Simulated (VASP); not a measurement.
# CdTe: G0W0 in imaginary time on PBE

CdTe, F-43m (no. 216), 2 atoms in the cell. PBE, GW; PAW potentials Te_GW, Cd_GW (PBE set).

GW scheme: G0W0 low-scaling; Iterations: 1; Orbital cutoff (eV): 300; Response cutoff (eV): 50; Empty bands, in units of the plane waves under the response cutoff: 1.5; Frequency points: 8.

## Input

INCAR.step1:
```
ALGO     = Normal         # electronic algorithm
EDIFF    = 1E-8           # SCF threshold, eV
ENCUT    = 300            # plane-wave cutoff, eV
GGA      = PE             # functional
ISMEAR   = 0              # smearing method
LASPH    = True           # aspherical terms in the spheres
LCHARG   = False          # write CHGCAR
LREAL    = False          # projectors in reciprocal space
LWAVE    = True           # write WAVECAR
NELM     = 150            # most SCF steps
PREC     = Accurate       # precision mode
SIGMA    = 0.05           # smearing width, eV
```

INCAR.step2, as INCAR.step1 but for:
```
- ALGO = Normal
- NELM = 150
+ ALGO = Exact
+ ISTART = 1
+ LOPTICS = True
+ NBANDS = 88
+ NELM = 1
```

INCAR.step3:
```
ALGO     = G0W0R          # electronic algorithm
ENCUT    = 300            # plane-wave cutoff, eV
ENCUTGW  = 50             # cutoff of the response function
GGA      = PE             # functional
ISMEAR   = 0              # smearing method
ISTART   = 1            
LASPH    = True           # aspherical terms in the spheres
LCHARG   = False          # write CHGCAR
LFOCKSTD = True         
LREAL    = False          # projectors in reciprocal space
LWAVE    = False          # write WAVECAR
MAXMEM   = 1800         
NBANDS   = 88             # bands
NBANDSGW = 13           
NOMEGA   = 8              # frequency points
NTAUPAR  = 4            
PREC     = Accurate       # precision mode
PRECFOCK = Low          
SIGMA    = 0.05           # smearing width, eV
```

KPOINTS:
```
Automatic mesh
0
Gamma
  4 4 4
  0 0 0
```

POSCAR:
```
CdTe
1.0
    0.0000000000      3.2050000000      3.2050000000
    3.2050000000      0.0000000000      3.2050000000
    3.2050000000      3.2050000000      0.0000000000
Te Cd
1 1
Direct
    0.7500000000      0.7500000000      0.7500000000
    0.0000000000      0.0000000000      0.0000000000
```

Commands (each step's output is kept before the next begins):
```
cat potpaw_PBE.64/Te_GW/POTCAR potpaw_PBE.64/Cd_GW/POTCAR > POTCAR
cp INCAR.step1 INCAR
mpirun -np 4 vasp_std > vasp.out
cp INCAR.step2 INCAR
mpirun -np 4 vasp_std > vasp.out
cp INCAR.step3 INCAR
mpirun -np 4 vasp_std > vasp.out
```

## Result

- Quasiparticle gap on the mesh (eV): 1.47
- Gap of the starting point on the mesh (eV): 0.85
- Quasiparticle gap at the zone centre (eV): 1.47
- Starting gap at the zone centre (eV): 0.85
- Correction of the gap between the band edges on the mesh (eV): 0.62
- Shift of the valence top (eV): -0.20
- Shift of the conduction bottom (eV): 0.42
- Z of the valence top at the zone centre: 0.76

Levels near the gap:

| k point | band | start (eV) | quasiparticle (eV) |
|---|---|---|---|
| 0 0 0 | 6 | -4.45 | -5.94 |
| 0 0 0 | 7 | 3.68 | 3.49 |
| 0 0 0 | 8 | 3.68 | 3.49 |
| 0 0 0 | 9 | 3.68 | 3.49 |
| 0 0 0 | 10 | 4.54 | 4.96 |
| 0 0 0 | 11 | 8.25 | 8.51 |
| 0 0 0 | 12 | 8.25 | 8.51 |
| 0 0 0 | 13 | 8.25 | 8.51 |

Limits: spin-orbit coupling is left out, which can change the gap by several tenths of an eV or more with Te.

VASP 6.6.1 took 829 s on 4 cores (AMD EPYC 7R43 (Zen 3)), a shared host.
